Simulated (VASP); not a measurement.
Here is a VASP 6.6.1 calculation.

File INCAR:

```
SYSTEM = TiO
PREC = Accurate
ENCUT = 520
EDIFF = 1E-6
ISMEAR = 0
SIGMA = 0.05
LREAL = .False.
LASPH = .True.
NELM = 80
ALGO = Normal
ISIF = 2
LWAVE = .False.
LCHARG = .False.
GGA = PS
```

File KPOINTS:

```
Automatic mesh
0
Gamma
  7 7 6
  0 0 0
```

POSCAR

```
TiO
1.0
    3.0094341500      0.0000000000      0.0000000000
   -1.5047170800      2.6062464300      0.0000000000
    0.0000000000      0.0000000000      2.9370586300
Ti O
1 1
Direct
    0.0000000000      0.0000000000      0.0000000000
    0.6666666667      0.3333333333      0.5000000000
```

Potentials or basis: VASP PAW PBE potentials, release 64 (Ti_sv, O).

Command:

```sh
$ cat potpaw_PBE.64/Ti_sv/POTCAR potpaw_PBE.64/O/POTCAR > POTCAR
$ mpirun -np 1 vasp_std > vasp.out
```

Problem. Predict the band gap on the k mesh.

Solution. None (metal or under the smearing width).

Problem. Estimate the pressure.

Solution. -32.7 GPa.

Stress tensor (GPa, compression positive):
```
-33.97   0.00   0.00
  0.00 -33.97   0.00
  0.00   0.00 -30.21
```

Caveat: the pressure on the cell as given is tens of GPa; the PAW data sets were made with another functional, which shifts forces and pressure a little; semilocal functionals often make such compounds metallic where correlation or magnetic order opens a gap, which also shifts bond lengths.

The PBEsol single point behind this (2 atoms in its input) needed 4.1 s on one MPI rank of Intel Xeon 6975P-C (Granite Rapids). The host was shared with other jobs, which can slow a run.
